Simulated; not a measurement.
Level of theory: DFT PBE, scalar-relativistic, plane waves, PAW. All cells share a 420 eV cutoff and Γ-centred k meshes spaced about 0.3 Å⁻¹ or finer (0.25 for metals, 2π included). No spin polarisation.

Relaxed structures of AlAs5, with energies over the first row. Coordination counts As atoms around Al (those within 1.25 times the shortest such distance or 1.15 times the sum of covalent radii; a plus sign parts nearer from farther groups).

```
#    form                         sites  V (Å³/atom)  coordination  ΔE (meV/atom)
1   P-3m1  Al 2d; As 2c, 2d, 2d, 2d, 2d         24.0        Al 3+1              0
2    P3m1  Al 1a; As 1b, 1a, 1b, 1c, 1a         24.1        Al 3+1             56
3   P-3m1          Al 1b; As 2d, 2d, 1a         23.2          Al 6            188
4  P6/mmm          Al 1a; As 2d, 2c, 1b         19.4          Al 8            241
```

A further structure, relaxed alike:

```yaml
crystal:
  lattice:
    - [4.36993, 0.00000, 0.00000]
    - [-2.18497, 3.78447, 0.00000]
    - [0.00000, 0.00000, 8.85507]
  atoms:
    - { symbol: Al, position: [0.00000, 0.00000, 0.00000] }
    - { symbol: As, position: [0.33333, 0.66667, 0.36098] }
    - { symbol: As, position: [0.33333, 0.66667, 0.63902] }
    - { symbol: As, position: [0.00000, 0.00000, 0.70257] }
    - { symbol: As, position: [0.00000, 0.00000, 0.29742] }
    - { symbol: As, position: [0.66667, 0.33333, 0.00000] }
```

Problem. Where does it fall in the ranking, and at what energy?

Solution. It falls between rows 2 and 3, 170 meV/atom above row 1, with space group P-6m2 (No. 187) and 24.4 Å³/atom. Counting As atoms around Al, this cell has Al 5 and row 1 has Al 3+1. This cell and row 1 both hold As–As nets. Around Al lie 5 As at 2.52–2.63 Å; around As on a site of symmetry 3m lie 4 As at 2.46–2.58 Å; around As on a second site of symmetry 3m lie 3 As at 2.58 Å and 1 Al at 2.63 Å; As on a site of symmetry -6m2 has 3 Al at 2.52 Å.

The k mesh leaves some 4 meV/atom of noise in the energy of each metallic cell. Weakly bound directions are ill-defined at this level, which has no dispersion term (P-3m1 at 24.0 Å³/atom, P3m1), and this can change margins and order among such cells. With atoms moved at random, row 1 came back. Row 2, row 3, row 4 and the further cell had no clear such test and can be saddle points.

Run times: 5 of the runs behind this (PBE cell relaxation; inputs of 6 to 12 atoms) needed 51 s to 7.3 min of wall time each (median 2.4 min), on 1 to 4 threads of AMD EPYC 7R43 (Zen 3). Launch command of the longest: `dft run input.yaml --threads 1 --pin off --max-ram 2560MiB --backend cpu --events-out ev --progress --plain --runs-dir out`. The hosts were shared, and the program was a development build.
